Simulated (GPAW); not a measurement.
# F (C2/m): G0W0 on several meshes in GPAW

Aim: the GW shift of F (C2/m) against the k mesh.

Main program and level: GPAW 26.7.0; LDA and many-body steps on it, plane waves.

## 1. Set-up

Symmetry: C2/m, No. 12, monoclinic system. Conventional cell: a = 5.301 Å, b = 3.035 Å, c = 7.047 Å, α = 90.00°, β = 107.37°, γ = 90.00°. Nearest to F lie 1 F at 1.41 Å. F has 1 F at 1.41 Å nearest.

Structure file:

```cif
data_structure
_symmetry_space_group_name_H-M 'C2/m'
_symmetry_Int_Tables_number 12
_cell_length_a 5.3010
_cell_length_b 3.0346
_cell_length_c 7.0473
_cell_angle_alpha 90.000
_cell_angle_beta 107.366
_cell_angle_gamma 90.000
_cell_volume 108.20
loop_
_atom_site_label
_atom_site_type_symbol
_atom_site_symmetry_multiplicity
_atom_site_Wyckoff_symbol
_atom_site_fract_x
_atom_site_fract_y
_atom_site_fract_z
_atom_site_occupancy
F1 F 4 i 0.00450 0.50000 0.40085 1
F2 F 4 i 0.58536 0.50000 0.09860 1
```

The cell and positions are those that the Materials Project relaxed with its own functionals (PBE, PBE+U or r2SCAN), kept fixed.

## 2. Empty states on the mesh, 4×4×2 mesh, 192 bands

This step: GPAW 26.7.0; DFT, LDA, plane waves, PAW.

The sums over transitions need many empty states on a uniform mesh; this step solves for them.

run.py reads:

```python
import json
import numpy as np
from gpaw.mpi import world
from gpaw import GPAW

calc = GPAW('gs.gpw').fixed_density(kpts={'size': (4, 4, 2), 'gamma': True},
    parallel={'domain': 1, 'band': 1},
    txt='nscf.txt')
calc.diagonalize_full_hamiltonian(nbands=192)
calc.write('full.gpw', mode='all')
res = {}
kpts = calc.get_ibz_k_points()
res['kpts'] = kpts
res['eigenvalues'] = [calc.get_eigenvalues(kpt=k) for k in range(len(kpts))]
res['n_electrons'] = calc.get_number_of_electrons()

if world.rank == 0:
    with open('result.json', 'w') as f:
        json.dump(res, f, default=lambda x: x.tolist())
```

Started as:

```console
$ mpirun -n 4 gpaw python run.py
```

Numbers of over 12 decimals in the logs are rounded to 6 here.

What it wrote:

```text
Diagonalizing LCAO Hamiltonian
Converting LCAO to pw mode
convergence criteria:
- Maximum integral of absolute [eigenst]ate change: 4e-08 eV^2 / valence electron
maximum number of iterations: 100

SCF iterations
|iter     |     time |      energy | eigst |  dens |
|iter:   1|  |             | +2.24 |       |
|iter:   2|  |             | +0.79 |       |
|iter:   3|  |             | -0.32 |       |
[...]
|iter:   9|  |             | -5.57 |       |
|iter:  10|  |             | -6.66 |       |
|iter:  11|  |             | -7.55c|       |
SCF steps: 11
  __  _  _
 | _ |_)|_||  |
 |__||  | ||/\| - 26.7.0

Input parameters:
  mode=PW(ecut=600.0),
  convergence={'density': 1e-06, 'bands': -3},
  gpts=array([18, 18, 40]),
  kpts=MonkhorstPack(size=(4, 4, 2), gamma=True),
  maxiter=100,
  nbands=22,
  occupations=Occupations(name='fermi-dirac', width=0.001, fixmagmom=False),
  parallel={'domain': 1, 'band': 1},
  xc=XC(name='LDA')
Matrix size: 1806x1806
# Writing to full.gpw (mode='all')
  [... matrices ...]

timing:  # [seconds]
  Total: 25.236  # ━━━━━━━━━━━━━━━━━━━━━━━━━━━━━━━━━━━━━━━━━━━━━━━━━━━━━━━━━━
```

Run time: 31 s. Hardware: 4 MPI ranks of Arm Neoverse V1, shared host; peak memory 1.7 GiB.

Numbers from this step:

| Quantity | Value |
| --- | --- |
| gap | 2.329 eV |
| k of the valence top | 0.5, 0.5, 0 |
| k of the conduction bottom | 0, 0, 0 |
| least direct gap | 2.405 eV |
| k points computed | 14 |
| lowest point of the top converged band, above the valence top | 126.1263 eV |

On this mesh the gap is 2.329 eV.

## 3. 4×4×2

Now the one-shot GW correction: screening in the RPA, then the self-energy of the levels asked for.

This step: G0W0 on LDA, plane waves, PAW.

run.py reads:

```python
import json
import numpy as np
from gpaw.mpi import world
from gpaw.response.g0w0 import G0W0

gw = G0W0('full.gpw',
    filename='gw',
    kpts=[0, 12],
    bands=(12, 16),
    ecut=78,
    nbands=84,
    integrate_gamma='WS',
    ppa=True)
gw.calculate()
res = {mode: {k: v for k, v in r.items() if k != 'sigma_eskwn'}
       for mode, r in gw.all_results.items()}

if world.rank == 0:
    with open('result.json', 'w') as f:
        json.dump(res, f, default=lambda x: x.tolist())
```

Started as:

```console
$ mpirun -n 4 gpaw python run.py
```

What it wrote:

```text
Using integrator: PointIntegrator
FrequencyGridDescriptor(from 0.000+0.000j to 0.000+27.211j eV, 2 points)
Nonperiodic BCs:  [False False False]
Using integrator: PointIntegrator
FrequencyGridDescriptor(from 0.000+0.000j to 0.000+27.211j eV, 2 points)
Nonperiodic BCs:  [False False False]
  ___  _ _ _
 |   || | | |
 | | || | | |
 |__ ||_____|
 |___|

BZ k-points: Symmetries present (total): 4

  [... matrices ...]
32 k-points: 4 x 4 x 2 Monkhorst-Pack grid + [1/8,1/8,1/4]
14 k-points in the irreducible part of the Brillouin zone
       k-points in crystal coordinates                weights
   0:     0.00000000    0.00000000    0.00000000          1/32
   1:     0.00000000    0.00000000    0.50000000          1/32
   2:     0.25000000   -0.25000000    0.00000000          2/32
   3:     0.25000000   -0.25000000    0.50000000          2/32
   4:     0.25000000    0.00000000    0.00000000          4/32
   5:     0.25000000    0.00000000    0.50000000          4/32
   6:     0.25000000    0.25000000    0.00000000          2/32
   7:     0.25000000    0.25000000    0.50000000          2/32
   8:     0.50000000    0.00000000    0.00000000          2/32
   9:     0.50000000    0.00000000    0.50000000          2/32
          ...
  13:     0.50000000    0.50000000    0.50000000          1/32

Distributing spins, k-points and bands (1 x 2 x 4) over 4 processes
Number of blocks: 1

Quasi particle states:
k-points (IBZ indices): [0, 12]
Band range: (12, 16)
  [... matrices ...]
Computational parameters:
Plane wave cut-off: 78 eV
Number of bands: 84
Coulomb cutoff: None
Broadening: 0.1 eV

fxc modes: GW
Kernel: RPA
Using Godby-Needs plasmon-pole approximation:
  Fitting energy: i*E0, E0 = 1.000 Hartree
Summing all q:

Calculating screened Coulomb potential
No Coulomb truncation
FrequencyGridDescriptor(from 0.000+0.000j to 0.000+27.211j eV, 2 points)
Removing empty qpoint cache files...

Calculating chi0 body with:
    Ground state adapter containing:
    Number of spins: 1
    Number of kpoints: 32
    Number of irreducible kpoints: 14
    Number of completely occupied states: 14
    Number of partially occupied states: 14
    Occupied states memory: 2.7685546875 M / cpu

    Linear response parametrization:
    q_c: [0.0, 0.0, 0.0]
    Number of frequency points: 2
    Planewave cutoff: 78.0
    Number of bands: 84
    Number of planewaves: 79
    Broadening (eta): 1e-06
    comm.size: 4
    kncomm.size: 4
    blockcomm.size: 1

    Memory estimate of potentially large arrays:
        chi0_wGG: 0.190460 M / cpu
Integrating chi0 body.

Symmetries of q_c:
    Direct symmetries (Uq -> q): 4
    Indirect symmetries (TUq -> q): 0
In total 4 allowed symmetries.

  [... matrices ...]
14 groups of equivalent kpoints. 56.25% reduction.

Integral kind: response function
Integrating chi0 head and wings.

Symmetries of q_c:
    Direct symmetries (Uq -> q): 4
    Indirect symmetries (TUq -> q): 0
In total 4 allowed symmetries.

  [... matrices ...]
14 groups of equivalent kpoints. 56.25% reduction.

Integral kind: response function wings

Calculating chi0 body with:
    Ground state adapter containing:
    Number of spins: 1
    Number of kpoints: 32
    Number of irreducible kpoints: 14
    Number of completely occupied states: 14
    Number of partially occupied states: 14
    Occupied states memory: 2.7685546875 M / cpu

    Linear response parametrization:
[... the further q-points ...]

Results:
f:      Occupation numbers
eps:     KS-eigenvalues [eV]
vxc:     KS vxc [eV]
exx:     Exact exchange [eV]
sigma:   Self-energies [eV]
dsigma:  Self-energy derivatives
Z:       Renormalization factors
qp:      QP-energies [eV]

k-point 0 (0): (0.000, 0.000, 0.000)                GW
band       f     eps     vxc     exx   sigma  dsigma       Z      qp
                                                                   GW
  12   1.000  -3.857 -25.378 -33.899   5.421  -0.242   0.805  -6.353
  13   1.000  -3.701 -25.579 -34.033   5.411  -0.240   0.806  -6.155
  14   0.000  -1.296 -24.112 -16.441  -2.673  -0.215   0.823   2.816
  15   0.000  -0.043 -26.607 -17.717  -3.068  -0.252   0.799   4.608

k-point 1 (12): (0.500, 0.500, 0.000)                GW
band       f     eps     vxc     exx   sigma  dsigma       Z      qp
                                                                   GW
  12   1.000  -4.076 -24.938 -33.476   5.400  -0.245   0.803  -6.598
  13   1.000  -3.625 -25.717 -34.179   5.421  -0.239   0.807  -6.079
  14   0.000  -0.663 -25.441 -17.174  -2.827  -0.232   0.812   3.753
  15   0.000  -0.528 -25.783 -17.403  -2.853  -0.236   0.809   3.945
```

Wall time 27 s (4 MPI ranks); peak memory 0.88 GiB.

This step gave:

| Quantity | Value |
| --- | --- |
| G0W0 gap on the points computed | 8.895 eV |
| least direct G0W0 gap on the computed points | 8.971 eV |
| Z at the valence top | 0.8069 |
| Z at the conduction bottom | 0.8228 |
| starting gap on the mesh | 2.329 eV |
| k of the valence top | 0.5, 0.5, 0 |
| k of the conduction bottom | 0, 0, 0 |

The gap on the mesh goes from 2.33 eV to 8.90 eV, a correction of +6.57 eV.

## 4. Empty states on the mesh, 4×4×1 mesh, 94 bands

This step: DFT, LDA, plane waves, PAW.

run.py reads:

```python
import json
import numpy as np
from gpaw.mpi import world
from gpaw import GPAW

calc = GPAW('gs.gpw').fixed_density(kpts={'size': (4, 4, 1), 'gamma': True},
    nbands=109,
    convergence={'bands': 94},
    txt='nscf.txt')
calc.write('full.gpw', mode='all')
res = {}
kpts = calc.get_ibz_k_points()
res['kpts'] = kpts
res['eigenvalues'] = [calc.get_eigenvalues(kpt=k) for k in range(len(kpts))]
res['n_electrons'] = calc.get_number_of_electrons()

if world.rank == 0:
    with open('result.json', 'w') as f:
        json.dump(res, f, default=lambda x: x.tolist())
```

Started as:

```console
$ mpirun -n 4 gpaw python run.py
```

What it wrote:

```text
Diagonalizing LCAO Hamiltonian
Converting LCAO to pw mode
convergence criteria:
- Maximum integral of absolute [eigenst]ate change: 4e-08 eV^2 / valence electron
maximum number of iterations: 100

SCF iterations
|iter     |     time |      energy | eigst |  dens |
|iter:   1|  |             | +4.09 |       |
|iter:   2|  |             | +2.85 |       |
|iter:   3|  |             | +1.69 |       |
[...]
|iter:  14|  |             | -7.08 |       |
|iter:  15|  |             | -7.38 |       |
|iter:  16|  |             | -7.71c|       |
SCF steps: 16
  __  _  _
 | _ |_)|_||  |
 |__||  | ||/\| - 26.7.0

Input parameters:
  mode=PW(ecut=600.0),
  convergence={'bands': 94},
  gpts=array([18, 18, 40]),
  kpts=MonkhorstPack(size=(4, 4, 1), gamma=True),
  maxiter=100,
  nbands=109,
  occupations=Occupations(name='fermi-dirac', width=0.001, fixmagmom=False),
  parallel={},
  xc=XC(name='LDA')
# Writing to full.gpw (mode='all')
  [... matrices ...]

timing:  # [seconds]
  Total: 0.033  # ━━━━━━━━━━━━━━━━━━━━━━━━━━━━━━━━━━━━━━━━━━━━━━━━━━━━━━━━━━━
```

It took 15 s on 4 MPI ranks; peak memory 0.71 GiB.

Numbers from this step:

* gap: 2.329 eV
* k of the valence top: 0.5, 0.5, 0
* k of the conduction bottom: 0, 0, 0
* least direct gap: 2.405 eV
* k points computed: 7
* lowest point of the top converged band, above the valence top: 74.5745 eV

On this mesh the gap is 2.329 eV.

## 5. 4×4×1

This step: G0W0 on LDA, plane waves, PAW.

run.py reads:

```python
import json
import numpy as np
from gpaw.mpi import world
from gpaw.response.g0w0 import G0W0

gw = G0W0('full.gpw',
    filename='gw',
    kpts=[0, 6],
    bands=(12, 16),
    ecut=78,
    nbands=84,
    integrate_gamma='WS',
    ppa=True)
gw.calculate()
res = {mode: {k: v for k, v in r.items() if k != 'sigma_eskwn'}
       for mode, r in gw.all_results.items()}

if world.rank == 0:
    with open('result.json', 'w') as f:
        json.dump(res, f, default=lambda x: x.tolist())
```

Started as:

```console
$ mpirun -n 4 gpaw python run.py
```

What it wrote:

```text
Using integrator: PointIntegrator
FrequencyGridDescriptor(from 0.000+0.000j to 0.000+27.211j eV, 2 points)
Nonperiodic BCs:  [False False False]
Using integrator: PointIntegrator
FrequencyGridDescriptor(from 0.000+0.000j to 0.000+27.211j eV, 2 points)
Nonperiodic BCs:  [False False False]
  ___  _ _ _
 |   || | | |
 | | || | | |
 |__ ||_____|
 |___|

BZ k-points: Symmetries present (total): 4

  [... matrices ...]
16 k-points: 4 x 4 x 1 Monkhorst-Pack grid + [1/8,1/8,0.000000]
7 k-points in the irreducible part of the Brillouin zone
       k-points in crystal coordinates                weights
   0:     0.00000000    0.00000000    0.00000000          1/16
   1:     0.25000000   -0.25000000    0.00000000          2/16
   2:     0.25000000    0.00000000    0.00000000          4/16
   3:     0.25000000    0.25000000    0.00000000          2/16
   4:     0.50000000    0.00000000    0.00000000          2/16
   5:     0.50000000    0.25000000    0.00000000          4/16
   6:     0.50000000    0.50000000    0.00000000          1/16

Distributing spins, k-points and bands (1 x 2 x 4) over 4 processes
Number of blocks: 1

Quasi particle states:
k-points (IBZ indices): [0, 6]
Band range: (12, 16)
  [... matrices ...]
Computational parameters:
Plane wave cut-off: 78 eV
Number of bands: 84
Coulomb cutoff: None
Broadening: 0.1 eV

fxc modes: GW
Kernel: RPA
Using Godby-Needs plasmon-pole approximation:
  Fitting energy: i*E0, E0 = 1.000 Hartree
Summing all q:

Calculating screened Coulomb potential
No Coulomb truncation
FrequencyGridDescriptor(from 0.000+0.000j to 0.000+27.211j eV, 2 points)
Removing empty qpoint cache files...

Calculating chi0 body with:
    Ground state adapter containing:
    Number of spins: 1
    Number of kpoints: 16
    Number of irreducible kpoints: 7
[...]
Number of frequency points: 2
    Planewave cutoff: 78.0
    Number of bands: 84
    Number of planewaves: 79
    Broadening (eta): 1e-06
    comm.size: 4
    kncomm.size: 4
    blockcomm.size: 1

    Memory estimate of potentially large arrays:
        chi0_wGG: 0.190460 M / cpu
Integrating chi0 body.

Symmetries of q_c:
    Direct symmetries (Uq -> q): 4
    Indirect symmetries (TUq -> q): 0
In total 4 allowed symmetries.

  [... matrices ...]
7 groups of equivalent kpoints. 56.25% reduction.

Integral kind: response function
Integrating chi0 head and wings.

Symmetries of q_c:
    Direct symmetries (Uq -> q): 4
    Indirect symmetries (TUq -> q): 0
In total 4 allowed symmetries.

  [... matrices ...]
7 groups of equivalent kpoints. 56.25% reduction.

Integral kind: response function wings

Calculating chi0 body with:
    Ground state adapter containing:
    Number of spins: 1
    Number of kpoints: 16
    Number of irreducible kpoints: 7
    Number of completely occupied states: 14
    Number of partially occupied states: 14
    Occupied states memory: 2.7685546875 M / cpu

    Linear response parametrization:
[... the further q-points ...]

Results:
f:      Occupation numbers
eps:     KS-eigenvalues [eV]
vxc:     KS vxc [eV]
exx:     Exact exchange [eV]
sigma:   Self-energies [eV]
dsigma:  Self-energy derivatives
Z:       Renormalization factors
qp:      QP-energies [eV]

k-point 0 (0): (0.000, 0.000, 0.000)                GW
band       f     eps     vxc     exx   sigma  dsigma       Z      qp
                                                                   GW
  12   1.000  -3.857 -25.378 -33.868   5.460  -0.242   0.805  -6.297
  13   1.000  -3.701 -25.579 -33.989   5.440  -0.240   0.807  -6.097
  14   0.000  -1.296 -24.112 -16.416  -2.762  -0.217   0.822   2.759
[...]
k-point 1 (6): (0.500, 0.500, 0.000)                GW
band       f     eps     vxc     exx   sigma  dsigma       Z      qp
                                                                   GW
[...]
14   0.000  -0.663 -25.441 -17.148  -2.913  -0.232   0.812   3.706
  15   0.000  -0.528 -25.783 -17.416  -2.897  -0.234   0.811   3.906
```

It took 11 s on 4 MPI ranks; peak memory 0.8 GiB.

Numbers from this step:

* G0W0 gap on the points computed: 8.780 eV
* least direct G0W0 gap on the computed points: 8.856 eV
* Z at the valence top: 0.8067
* Z at the conduction bottom: 0.8219
* starting gap on the mesh: 2.329 eV
* k of the valence top: 0.5, 0.5, 0
* k of the conduction bottom: 0, 0, 0

Against G0W0 in GPAW (4×4×2 mesh, 84 bands, screening to 78 eV, Godby-Needs plasmon pole), the gap moves by −0.115 eV.

## 6. The runs together

Times are wall times on 4 MPI ranks of Arm Neoverse V1, shared host, good to a factor of about two.

```tsv
run	mesh	bands	screening cutoff (eV)	DFT gap (eV)	gap on the mesh (eV)	direct (eV)	time
4×4×2	4×4×2	84	78	2.329	8.895	8.971	27 s
4×4×1	4×4×1	84	78	2.329	8.780	8.856	11 s
```

## 7. Results

```json
{
 "4×4×2": "8.895 eV",
 "4×4×1": "8.780 eV",
 "known limits": "not at the basis limit; coarse k mesh"
}
```

In words: 4×4×1: −0.115 eV against 4×4×2. Bands and cutoff are finite, so the gap is not at the basis limit. The miss can reach some tenths of an eV and take either sign; the mesh is an error of its own. These stock PAW sets were not made for GW. In the G0W0 runs levels were corrected at 2 k points alone, so a gap called «on the mesh» is the least over those, and an edge elsewhere would be missed. The 4×4×2 mesh is coarse for this cell, which bears on the long-range parts of exchange and screening. Mesh or cutoff lie under what a gap needs, so these runs test behaviour and cost; their gaps are not to be quoted.

[Paths, hosts, dates, memory and timing lines, banners, echoed tables and standing remarks are left out of the program output.]

[Logs are printed without paths, hosts, clocks, repeated set-up lines and the standing remarks that a program may print on its own settings, such as how far it seeks lower states.]

[Runs of the session that timed out or met a known fault of the program may be left out.]

[Hosts, paths, dates, database ids (printed as entryN), source tags and the programs' standing remarks are cut or masked in the printed files.]
